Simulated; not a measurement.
Level of theory: DFT PBE, scalar-relativistic, plane waves, PAW. Settings: cutoff 420 eV, Γ-centred meshes spaced at most about 0.3 Å⁻¹, and about 0.25 Å⁻¹ or finer for metals (2π included), Gaussian smearing. No spin polarisation in the final relaxations.

All energies are static (0 K, no zero-point motion).

Two forms of Sn3Ge were relaxed alike.

A.

Space group P6_3/mmc (No. 194). a = 6.630 Å, b = 6.630 Å, c = 5.393 Å, α = 90.00°, β = 90.00°, γ = 120.00°
```
atom  site  symmetry       x       y       z
  Sn    6h       mm2  0.8297  0.1703  0.7500
  Ge    2d      -6m2  0.6667  0.3333  0.2500
```

B.

Space group Im-3m (No. 229). a = 6.009 Å, b = 6.009 Å, c = 6.009 Å, α = 90.00°, β = 90.00°, γ = 90.00°
```tsv
atom	site	symmetry	x	y	z
Sn	6b	4/mm.m	0.5000	0.0000	0.0000
Ge	2a	m-3m	0.0000	0.0000	0.0000
```

Question: Which is lower in energy, and by how much?

Answer: They are level within the accuracy (3 meV/atom apart, with B the lower in these runs). A has the Ni3Sn (D0_19) type, space group P6_3/mmc (No. 194), 25.7 Å³/atom and no gap on its mesh; B has space group Im-3m (No. 229), 27.1 Å³/atom and no gap. Counting Sn atoms around Ge (those within 1.25 times the shortest such distance or 1.15 times the sum of covalent radii, 1.27 where that leaves under three; the shortest distance is added where it exceeds 1.18 times the sum of covalent radii), A has Ge 12 from 3.3 Å and B has Ge 6. Even the lower one lies +0.15 eV/atom against the reference forms of the elements (uncorrected), so neither is stable at this level. In A, around Sn lie 8 Sn at 3.24–3.39 Å and 4 Ge at 3.28–3.32 Å; Ge is surrounded by 12 Sn at 3.28–3.32 Å. In B, Sn is surrounded by 2 Ge at 3.00 Å and 4 Sn at 3.00 Å; Ge has 6 Sn at 3.00 Å. Both come from invented guesses.

The k mesh leaves some 4 meV/atom of noise in the energy of each metallic cell. Cells relaxed within their symmetry can be saddle points.

The near-degeneracy joins two very different packings. B is an ordered simple cubic arrangement with few, shorter contacts, while A is a close-packed one with many longer contacts. The shorter contacts in B probably make up for their smaller number, which also explains why the volumes, 27.1 and 25.7 Å³/atom, differ far less than the packings would at equal contact length. Even 3.00 Å is long for a Sn–Ge single bond, so delocalised, electron-deficient bonding is more likely than localised pairs, in keeping with the absence of a gap.

The positive energy against the elements is chemically reasonable. Sn and Ge have the same valence and similar electronegativities, so ordering them brings little ionic gain to offset the loss of tetrahedral sp³ bonding and the size mismatch. It also fits the known lack of intermetallic compounds in the Sn–Ge system. Being denser, A should be favoured by compression. A tetrahedral ordering at this composition, the natural competitor, remains untested.

Timing: of two of the runs behind this (PBE cell relaxation; inputs of 4 to 8 atoms), the shorter took 2.2 min of wall time and the longer 9.7 min, on one thread of Intel Xeon at 2.5 GHz (Skylake/Cascade Lake). Launch command: `dft run input.yaml --threads 1 --pin off --max-ram 2560MiB --backend cpu --events-out ev --progress --plain --runs-dir out`. The hosts were shared, and the program was a development build.
